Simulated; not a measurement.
**Two states of MnF$_{2}$**

```xyz
6
Lattice="4.9020 -0.0112 0.0758 -0.0112 4.9049 -0.0031 0.0515 -0.0021 3.3356" Properties=species:S:1:pos:R:3 pbc="T T T"
Mn    4.8757    4.8726    0.1635
Mn    2.6019    2.4233    1.7487
F     1.5038    1.5544    3.2963
F     0.8881    4.0409    1.7340
F     3.3873    3.3318    0.1283
F     3.9927    0.9014    1.7851
```

The numbers come from plane-wave PAW DFT: r2SCAN, with U_eff = 3.76 eV on Mn d (all-electron-ortho-atomic projectors), 500 eV, 4×4×5 (shifted by 0.5, 0.5, 0 steps) k points, fermi-dirac occupations (width 0.1 eV). Nothing was relaxed.

State A: Mn1 along (0.02, 0.00, 1.00), Mn2 along (-0.02, 0.00, -1.00) (spinors with spin-orbit coupling). State B: Mn1 along (0.02, 0.00, 1.00), Mn2 along (0.02, 0.00, 1.00) (spinors with spin-orbit coupling).

Problem. Compare the two self-consistent states.

Solution. State A is lower by 2.6 meV an atom at zero smearing.

```csv
state,free energy (meV/atom),largest moment in a small sphere (μB),net moment (μB/cell),gap on mesh (eV),pressure (GPa),largest force (eV/Å)
A,0.0,4.38,0.00,4.15,1.8,1.18
B,2.6,4.40,10.00,3.58,2.1,1.18
```

Origin: a strained cell with displaced atoms, so it need not be a known compound. Caveats: an odd or shifted mesh can miss the band edges, so this level's true gap may be smaller.

Two timed runs behind this (inputs of 6 atoms) needed 4.2 min of wall time each, on 2 threads (processor not recorded). The program was a development build.
